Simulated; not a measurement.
Turning moments in Fe

The cell (6 atoms) is Fe as an unrelaxed test cell, picked because its SCF is hard.

```
Fe
1.0
     2.86600    0.00000    0.00000
     0.00000    2.86600    0.00000
     0.00000    0.00000    8.59800
Fe
6
Direct
  0.00000 0.00000 0.00000
  0.50000 0.50000 0.16667
  0.00000 0.00000 0.33333
  0.50000 0.50000 0.50000
  0.00000 0.00000 0.66667
  0.50000 0.50000 0.83333
```

Site labels below count the atoms in this order, from 1.

The calculation used DFT, PBE, norm-conserving potentials, plane waves, scalar-relativistic (development build ahead of 0.2.0).

```yaml
plane_wave_cutoff: 1225 eV
k_point_mesh: 4×4×2 (Γ-centred)
occupations: Gaussian smearing, 0.1 eV
valence_electrons: 96
```

Site vectors of these older runs were integrated over wider regions than atomic spheres, and need not add up to the total.

The mesh is coarse, so energy differences (and at times their sign) aren't converged.

Spins are non-collinear; moments are vectors (x, y, z) in μB. Without spin–orbit coupling a common rotation of all moments costs nothing, so only their relative directions matter.

Default search: extra SCF cycles where an unstable direction or a doubtful shell filling shows. With a search on, the program may also reshape the start on open shells.

A converged state need not be the lowest one of the cell; “lowest” counts the 2 runs made.

Question: Start Fe1 (1.98, 1.25, -0.52), Fe2 (-0.62, -0.90, -2.14), Fe3 (-0.46, -1.88, 1.42), Fe4 (2.00, 1.02, 0.84), Fe5 (0.62, -1.47, 1.79), Fe6 (-1.23, 0.01, -2.06); preconditioner LDOS, default search for lower states. What happens?

Answer: It converges in 46 iterations: sizes Fe1 2.10, Fe2 2.10, Fe3 2.10, Fe4 2.09, Fe5 2.10, Fe6 2.10 μB (all parallel), net moment 12.69 μB; the program warns that the starting moments weren't kept.

Question: Start Fe1 (1.98, 1.25, -0.52), Fe2 (-0.62, -0.90, -2.14), Fe3 (-0.46, -1.88, 1.42), Fe4 (2.00, 1.02, 0.84), Fe5 (0.62, -1.47, 1.79), Fe6 (-1.23, 0.01, -2.06); default search for lower states. What happens?

Answer: Not converged after 100 iterations. The residual is still falling at the end, but too slowly: by 7.2 decades in 100 iterations (from 5.0e+00 to 3.2e-07 eV); the run has run out of iterations.

Of two timed runs behind this (inputs of 6 atoms; 1 unconverged or failed), the shorter lasted 4.3 min of wall time and the longer 7.6 min, on 4 threads (processor not recorded).
